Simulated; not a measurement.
Two states of CrClO

```
Cr O Cl
1.0
     3.75883   -0.00326    0.00221
    -0.00272    3.15621    0.04007
     0.00479    0.10364    8.24269
Cr O Cl
2 2 2
Direct
  0.26300 0.24120 0.10020
  0.74899 0.75404 0.90719
  0.23888 0.76660 0.97387
  0.74781 0.25380 0.03800
  0.25317 0.75602 0.31595
  0.73620 0.25376 0.68783
```

The numbers come from plane-wave PAW DFT: r2SCAN, with U = 2.89 eV and J = 0.76 eV on Cr d (all-electron-ortho-atomic projectors), 500 eV, 5×6×3 (shifted by 0, 0, 0.5 steps) k points, fermi-dirac occupations (width 0.1 eV). Nothing was relaxed.

State A: Cr1 up, Cr2 up (collinear spin). State B: Cr1 down, Cr2 up (collinear spin).

Which state is lower, and how do they differ?

State A is lower by 1.9 meV an atom at zero smearing.

```json
{"state": "A", "free energy (meV/atom)": "0.0", "largest moment in a small sphere (μB)": "2.33", "net moment (μB/cell)": "6.00", "gap on mesh (eV)": "2.51", "pressure (GPa)": "10.0", "largest force (eV/Å)": "3.66"}
{"state": "B", "free energy (meV/atom)": "1.9", "largest moment in a small sphere (μB)": "2.30", "net moment (μB/cell)": "0.00", "gap on mesh (eV)": "2.95", "pressure (GPa)": "9.8", "largest force (eV/Å)": "3.51"}
```

Origin: a cell with some sites substituted, so it need not be a known compound. Caveats: an odd or shifted mesh can miss the band edges, so this level's true gap may be smaller; atoms or cell far from equilibrium.

Timing: of two timed runs behind this (inputs of 6 atoms), the shorter took 62 s of wall time and the longer 95 s, on one thread (processor not recorded). The program was a development build.
